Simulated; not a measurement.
# Calculated ³⁹K nuclear quadrupole resonance for KPH2O4

Cell: a computed structure from the Materials Project (it need not be an observed phase), ions relaxed with PBE at fixed cell.

```cif
data_KPH2O4
_symmetry_space_group_name_H-M 'C222_1'
_symmetry_Int_Tables_number 20
_cell_length_a 6.1213
_cell_length_b 13.8922
_cell_length_c 4.5976
_cell_angle_alpha 90.000
_cell_angle_beta 90.000
_cell_angle_gamma 90.000
loop_
_atom_site_label
_atom_site_type_symbol
_atom_site_symmetry_multiplicity
_atom_site_Wyckoff_symbol
_atom_site_fract_x
_atom_site_fract_y
_atom_site_fract_z
K K 4 b 0.5000 0.6289 0.7500
H3 H 4 a 0.3186 0.0000 0.5000
H5 H 4 b 0.5000 0.8115 0.2500
P P 4 b 0.5000 0.8719 0.7500
O9 O 8 c 0.2981 0.9349 0.6698
O13 O 8 c 0.4275 0.8069 0.0073
```

One atom of each set is listed; the run and its k-mesh use a cell of 16 atoms with edges of 7.59, 7.59, 4.60 Å.

All values are calculated (DFT, r2SCAN, plane waves and PAW, scalar-relativistic, 500 eV cutoff, Γ-centred 4×4×5 k-points, Fermi–Dirac smearing 0.02 eV), not measured.

³⁹K: I = 3/2, Q = 60.30 mb (year-2017 value). Static lattice, zero field.

(1) At which frequencies do the ³⁹K NQR lines lie?

(2) And for ⁴¹K (I = 3/2, Q = 73.40 mb) on K?

Results:

(1) For I = 3/2 there is one line, ν = (|C_Q|/2)(1 + η²/3)^½.

```csv
site,atoms,V_zz (10²¹ V/m²),C_Q (MHz),η,line frequencies (MHz)
K,2,-1.16,-1.69,0.79,0.929
```

(2) C_Q scales with Q to -2.06 MHz, with lines at 1.13 MHz.

The largest force is 0.6 eV/Å, so the atoms aren't at the calculated equilibrium and relaxing them would move these values.

Timing: the run behind this (16 atoms in its input) took 65 s (wall time) on one thread of Arm Neoverse V2. The command was `dft run input.yaml --threads 1 --pin off --max-ram 2560MiB --backend cpu --events-out ev --progress --plain --runs-dir out`. The host was shared with other jobs. The program was a development build.
